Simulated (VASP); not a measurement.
# AlGaN2 (P-4m2) in VASP: relaxation of cell and atoms with PBE

Aim: the relaxation of cell and atoms of AlGaN2 with PBE.

All numbers are computed with VASP 6.6.1; they aren't measurements. Logs are shortened: lines on timing, memory, paths and dates and some standing lists are left out, and cuts for length are marked.

### 1 Starting point

Symmetry: P-4m2, No. 115, tetragonal system. The conventional cell has a = 3.209 Å, b = 3.209 Å, c = 4.544 Å, α = 90.00°, β = 90.00°, γ = 90.00°. Around Al (site symmetry -4m2) lie 4 N at 1.95 Å. Around Ga (site symmetry -4m2) lie 4 N at 1.98 Å. N (site symmetry 2mm) is surrounded by 2 Al at 1.95 Å and 2 Ga at 1.98 Å.

The cell was built by a generator and needn't be a form met in nature.

### 2 Relaxation of cell and atoms, PBE

INCAR

```
SYSTEM = AlGaN2
ALGO     = Fast           ! electronic algorithm
EDIFF    = 1E-4           ! SCF threshold, eV
EDIFFG   = -0.08          ! ionic threshold
ENCUT    = 520            ! plane-wave cutoff, eV
GGA      = PE             ! functional
IBRION   = 2              ! ionic algorithm
ISIF     = 3              ! what is computed and relaxed
ISMEAR   = 0              ! smearing method
LASPH    = .TRUE.         ! aspherical terms in the spheres
LCHARG   = .FALSE.        ! write CHGCAR
LREAL    = .FALSE.        ! projectors in reciprocal space
LWAVE    = .FALSE.        ! write WAVECAR
NELM     = 60             ! most SCF steps
NSW      = 24             ! ionic steps
PREC     = Normal         ! precision mode
SIGMA    = 0.15           ! smearing width, eV
```

KPOINTS

```
k-points
0
G
  5 5 4
  0 0 0
```

POSCAR

```
AlGaN2
1.0
    3.2092768500      0.0000000000      0.0000000000
    0.0000000000      3.2092768500      0.0000000000
    0.0000000000      0.0000000000      4.5439284900
Al Ga N
1 1 2
Direct
    0.0000000000      0.0000000000      0.0000000000
    0.5000000000      0.5000000000      0.5000000000
    0.5000000000      0.0000000000      0.7550000000
    0.0000000000      0.5000000000      0.2450000000
```

Potentials or basis: VASP PAW PBE potentials, release 64 (Al, Ga_d, N).

The run is started by

```console
$ cat potpaw_PBE.64/Al/POTCAR potpaw_PBE.64/Ga_d/POTCAR potpaw_PBE.64/N/POTCAR > POTCAR
$ mpirun -np 1 vasp_std > vasp.out
```

OUTCAR:

```text
SYSTEM = AlGaN2
   EDIFF = 1E-4
   EDIFFG = -0.08
   ENCUT = 520
   GGA = PE
   IBRION = 2
   ISIF = 3
   ISMEAR = 0
   LASPH = .TRUE.
   LREAL = .FALSE.
   NELM = 60
   NSW = 24
   PREC = Normal

 ion  position               nearest neighbor table
   1  0.000  0.000  0.000-   3 1.95   4 1.95   4 1.95   3 1.95
   2  0.500  0.500  0.500-   3 1.98   4 1.98   3 1.98   4 1.98
   3  0.500  0.000  0.755-   1 1.95   1 1.95   2 1.98   2 1.98
   4  0.000  0.500  0.245-   1 1.95   1 1.95   2 1.98   2 1.98

  LATTYP: Found a simple tetragonal cell.
 ALAT       =     3.2092768500
 C/A-ratio  =     1.4158730151

  Lattice vectors:

 A1 = (   3.2092768500,   0.0000000000,   0.0000000000)
 A2 = (   0.0000000000,   3.2092768500,   0.0000000000)
 A3 = (   0.0000000000,   0.0000000000,   4.5439284900)

Analysis of symmetry for initial positions (statically):
=====================================================================
 Subroutine PRICEL returns:
 Original cell was already a primitive cell.

 Routine SETGRP: Setting up the symmetry group for a
 simple tetragonal supercell.

 Subroutine GETGRP returns: Found  8 space group operations
 (whereof  8 operations were pure point group operations)
 out of a pool of 16 trial point group operations.

The static configuration has the point symmetry D_2d.

Analysis of symmetry for dynamics (positions and initial velocities):
=====================================================================
 Subroutine PRICEL returns:
 Original cell was already a primitive cell.

 Routine SETGRP: Setting up the symmetry group for a
 simple tetragonal supercell.

 Subroutine GETGRP returns: Found  8 space group operations
 (whereof  8 operations were pure point group operations)
 out of a pool of 16 trial point group operations.

The dynamic configuration has the point symmetry D_2d.

 Subroutine INISYM returns: Found  8 space group operations
 (whereof  8 operations are pure point group operations),
 and found     1 'primitive' translations

----------------------------------------------------------------------------------------

                                     Primitive cell

  volume of cell :      46.8000

  direct lattice vectors                    reciprocal lattice vectors
     3.209276850  0.000000000  0.000000000     0.311596676  0.000000000  0.000000000
     0.000000000  3.209276850  0.000000000     0.000000000  0.311596676  0.000000000
     0.000000000  0.000000000  4.543928490     0.000000000  0.000000000  0.220073886

  length of vectors
     3.209276850  3.209276850  4.543928490     0.311596676  0.311596676  0.220073886

  position of ions in fractional coordinates (direct lattice)
     0.000000000  0.000000000  0.000000000
     0.500000000  0.500000000  0.500000000
     0.500000000  0.000000000  0.755000000
     0.000000000  0.500000000  0.245000000

  ion indices of the primitive-cell ions
   primitive index   ion index
                 1           1
                 2           2
                 3           3
                 4           4

----------------------------------------------------------------------------------------

 KPOINTS: k-points

Automatic generation of k-mesh.
 Grid dimensions read from file:
 generate k-points for:    5    5    4

 Generating k-lattice:

  Cartesian coordinates                     Fractional coordinates (reciprocal lattice)
     0.062319335  0.000000000  0.000000000     0.200000000  0.000000000  0.000000000
     0.000000000  0.062319335  0.000000000     0.000000000  0.200000000  0.000000000
     0.000000000  0.000000000  0.055018471     0.000000000  0.000000000  0.250000000

  Length of vectors
     0.062319335  0.062319335  0.055018471

  Shift w.r.t. Gamma in fractional coordinates (k-lattice)
     0.000000000  0.000000000  0.000000000

 Subroutine IBZKPT returns following result:
 ===========================================

 Found     18 irreducible k-points:

 Following reciprocal coordinates:
            Coordinates               Weight
  0.000000  0.000000  0.000000      1.000000
  0.200000  0.000000  0.000000      4.000000
  0.400000  0.000000  0.000000      4.000000
  0.200000  0.200000  0.000000      4.000000
  0.400000  0.200000  0.000000      8.000000
  0.400000  0.400000  0.000000      4.000000
[... 10 lines left out ...]
  0.400000  0.200000  0.500000      8.000000
  0.400000  0.400000  0.500000      4.000000
   k-points           NKPTS =     18   k-points in BZ     NKDIM =     18   number of bands    NBANDS=     17
   number of dos      NEDOS =    301   number of ions     NIONS =      4
   total plane-waves  NPLWV =   9072
   dimension x,y,z NGX =    18 NGY =   18 NGZ =   28
   dimension x,y,z NGXF=    36 NGYF=   36 NGZF=   56
   ions per type =               1   1   2
   NGX,Y,Z   is equivalent  to a cutoff of   9.32,  9.32, 10.24 a.u.
   NGXF,Y,Z  is equivalent  to a cutoff of  18.65, 18.65, 20.49 a.u.
 SYSTEM =  AlGaN2
   PREC   = normal    normal or accurate (medium, high low for compatibility)
   ISTART =      0    job   : 0-new  1-cont  2-samecut
   ICHARG =      2    charge: 1-file 2-atom 10-const
   ISPIN  =      1    spin polarized calculation?
   LNONCOLLINEAR =      F non collinear calculations
   LSORBIT =      F    spin-orbit coupling
   LASPH  =      T    aspherical Exc in radial PAW
   ENCUT  =  520.0 eV  38.22 Ry    6.18 a.u.   5.97  5.97  8.45*2*pi/ulx,y,z
   NELM   =     60;   NELMIN=  2; NELMDL= -5     # of ELM steps
   EDIFF  = 0.1E-03   stopping-criterion for ELM
   LREAL  =      F    real-space projection
   EDIFFG = -.8E-01   stopping-criterion for IOM
   NSW    =     24    number of steps for IOM
   IBRION =      2    ionic relax: 0-MD 1-quasi-New 2-CG
   NFREE  =      1    steps in history (QN), initial steepest desc. (CG)
   ISIF   =      3    stress and relaxation
   ISYM   =      2    0-nonsym 1-usesym 2-fastsym
   POTIM  = 0.5000    time-step for ionic-motion
   TEBEG  =    0.0;   TEEND  =   0.0 temperature during run
   PSTRESS=    0.0 pullay stress
   NELECT =      26.0000    total number of electrons
   NUPDOWN=      -1.0000    fix difference up-down
   EMIN   =  10.00;   EMAX   =-10.00  energy-range for DOS
   EFERMI =   0.00;   METHOD = LEGACY
   ISMEAR =     0;   SIGMA  =   0.15  broadening in eV -4-tet -1-fermi 0-gaus
   EFERMI_NEDOS =   21; number of points for ismear=-14 and -15
   IALGO  =     68    algorithm
   IMIX   =      4    mixing-type and parameters
     AMIX     =   0.40;   BMIX     =  1.00
     AMIX_MAG =   1.60;   BMIX_MAG =  1.00
  volume/ion in A,a.u.               =      11.70        78.96
  Fermi-wavevector in a.u.,A,eV,Ry     =   1.345811  2.543214 24.642962  1.811207
  Thomas-Fermi vector in A             =   2.473694
   LORBIT       =      0    0 simple, 1 ext, 2 COOP (PROOUT), +10 PAW based schemes
   GGA     = PE    functional components
   LHFCALC =     F    Hartree Fock is set to
   AEXX    =    0.0000 exact exchange contribution
   IVDW    =     0    specifies the selected vdW correction
   LEPSILON=     F    determine dielectric tensor
   LRPA    =     F    only Hartree local field effects (RPA)
 conjugate gradient relaxation of ions
 non-spin polarized calculation
 RMM-DIIS sequential band-by-band and
 Gauss-broadening in eV      SIGMA  =   0.15
  energy-cutoff  :      520.00
  volume of cell :       46.80
 maximum number of plane-waves:      1274
   NGX = 11   NGY = 11   NGZ = 17

--------------------------------------- Ionic step        1  -------------------------------------------

 number of electron      25.9999968 magnetization

 Free energy of the ion-electron system (eV)
  ---------------------------------------------------
  ext. energy  EPLUGINS =         0.00000000
  ---------------------------------------------------
  free energy    TOTEN  =       -26.91553565 eV

  energy without entropy =      -26.91553565  energy(sigma->0) =      -26.91553565

------------------------ aborting loop because EDIFF is reached ----------------------------------------

  FORCE on cell =-STRESS in cart. coord.  units (eV):
  Direction    XX          YY          ZZ          XY          YZ          ZX
  --------------------------------------------------------------------------------------
  -------------------------------------------------------------------------------------
  Total       -2.0158100     -2.0158100     -2.1508461      0.0000000      0.0000000      0.0000000
  in kB      -69.0103643    -69.0103643    -73.6332653      0.0000000      0.0000000      0.0000000
  external PRESSURE =     -70.5513313 kB  Pullay stress =       0.0000000 kB

 VOLUME and BASIS-vectors are now :
 -----------------------------------------------------------------------------
  energy-cutoff  :      520.00
  volume of cell :       46.80
      direct lattice vectors                 reciprocal lattice vectors
     3.209276850  0.000000000  0.000000000     0.311596676  0.000000000  0.000000000
     0.000000000  3.209276850  0.000000000     0.000000000  0.311596676  0.000000000
     0.000000000  0.000000000  4.543928490     0.000000000  0.000000000  0.220073886
[... 115 lines left out ...]
 POSITION                                       TOTAL-FORCE (eV/Angst)
 -----------------------------------------------------------------------------------
      0.00000      0.00000      0.00000         0.000000      0.000000      0.000000
      1.57995      1.57995      2.23466        -0.000000      0.000000      0.000000
      1.57995      0.00000      3.39426        -0.000000      0.000000      0.255637
      0.00000      1.57995      1.07506        -0.000000      0.000000     -0.255637
 -----------------------------------------------------------------------------------
    total drift:                                0.000000     -0.000000     -0.000000

  FREE ENERGIE OF THE ION-ELECTRON SYSTEM (eV)
  ---------------------------------------------------
  free  energy   TOTEN  =       -26.9820261031 eV

  energy  without entropy=      -26.9820261031  energy(sigma->0) =      -26.98202610

--------------------------------------- Ionic step        5  -------------------------------------------

 number of electron      25.9999947 magnetization

 Free energy of the ion-electron system (eV)
  ---------------------------------------------------
  ext. energy  EPLUGINS =         0.00000000
  ---------------------------------------------------
  free energy    TOTEN  =       -26.98533050 eV

  energy without entropy =      -26.98533050  energy(sigma->0) =      -26.98533050

 E-fermi :   6.1067     XC(G=0): -11.2019

 val. band max:        5.3918761089   @ k =   0.0000   0.0000   0.0000
 cond. band min:       8.0357970385   @ k =   0.0000   0.0000   0.0000
 fundamental gap:      2.6439209296
 Fermi energy:         6.1066832199

 k-point     1 :       0.0000    0.0000    0.0000
  band No.  band energies     occupation
      1      -9.9263      2.00000
      2      -8.6103      2.00000
      3      -7.6132      2.00000
      4      -7.6132      2.00000
      5      -7.5683      2.00000
      6      -7.4312      2.00000
[... 9 lines left out ...]
     16      12.8984      0.00000
     17      16.4579      0.00000
[... 360 lines left out ...]
 POSITION                                       TOTAL-FORCE (eV/Angst)
 -----------------------------------------------------------------------------------
      0.00000      0.00000      0.00000         0.000000     -0.000000     -0.000000
      1.58290      1.58290      2.23530         0.000000      0.000000     -0.000000
      1.58290      0.00000      3.40584         0.000000     -0.000000      0.024005
      3.16579      1.58290      1.06476         0.000000     -0.000000     -0.024005
 -----------------------------------------------------------------------------------
    total drift:                                0.000000     -0.000000      0.000000

  FREE ENERGIE OF THE ION-ELECTRON SYSTEM (eV)
  ---------------------------------------------------
  free  energy   TOTEN  =       -26.9853305014 eV

  energy  without entropy=      -26.9853305014  energy(sigma->0) =      -26.98533050

 reached required accuracy - stopping structural energy minimisation
```

Wall time 19 s (1 thread of Intel Xeon Platinum 8375C at 2.90GHz (Ice Lake), shared host); peak memory 0.14 GiB.

Results:

- Free energy: -26.9853 eV
- Relaxed volume: 11.20 Å³/atom
- Relaxed cell: a = 3.166 Å, b = 3.166 Å, c = 4.471 Å, α = 90.00°, β = 90.00°, γ = 90.00°
- Space group after relaxing (to 0.05 Å): P-4m2 (No. 115)
- Energy gained by relaxing: 17.4 meV/atom
- Ionic steps: 5
- Pressure after relaxing: -0.6 GPa
- Largest force after relaxing: 0.024 eV/Å
- Band gap on the k mesh: 2.64 eV, direct

Forces in eV/Å, atoms in the order of the input:
```
Al   0.000  0.000  0.000
Ga   0.000  0.000  0.000
N    0.000  0.000  0.024
N    0.000  0.000 -0.024
```

Step by step:
```csv
step,energy change (eV),largest force (eV/Å),pressure (GPa),volume (Å³)
1,0.0000,0.6736,-7.06,46.80
2,-0.0441,0.0350,6.22,43.40
3,-0.0665,0.2501,0.91,44.58
4,-0.0665,0.2556,0.23,44.63
5,-0.0698,0.0240,-0.60,44.81
```

Final structure:
```cif
data_structure
_symmetry_space_group_name_H-M 'P 1'
_symmetry_Int_Tables_number 1
_cell_length_a 3.1658
_cell_length_b 3.1658
_cell_length_c 4.4706
_cell_angle_alpha 90.000
_cell_angle_beta 90.000
_cell_angle_gamma 90.000
_cell_volume 44.81
loop_
_atom_site_label
_atom_site_type_symbol
_atom_site_fract_x
_atom_site_fract_y
_atom_site_fract_z
_atom_site_occupancy
Al1 Al 0.00000 0.00000 0.00000 1
Ga1 Ga 0.50000 0.50000 0.50000 1
N1 N 0.50000 0.00000 0.76183 1
N2 N 0.00000 0.50000 0.23817 1
```

Caveat: the relaxation stopped at a loose force limit of 0.08 eV/Å, so its end isn't a converged minimum. A hybrid or GW would open this gap; PBE tends to underestimate it.
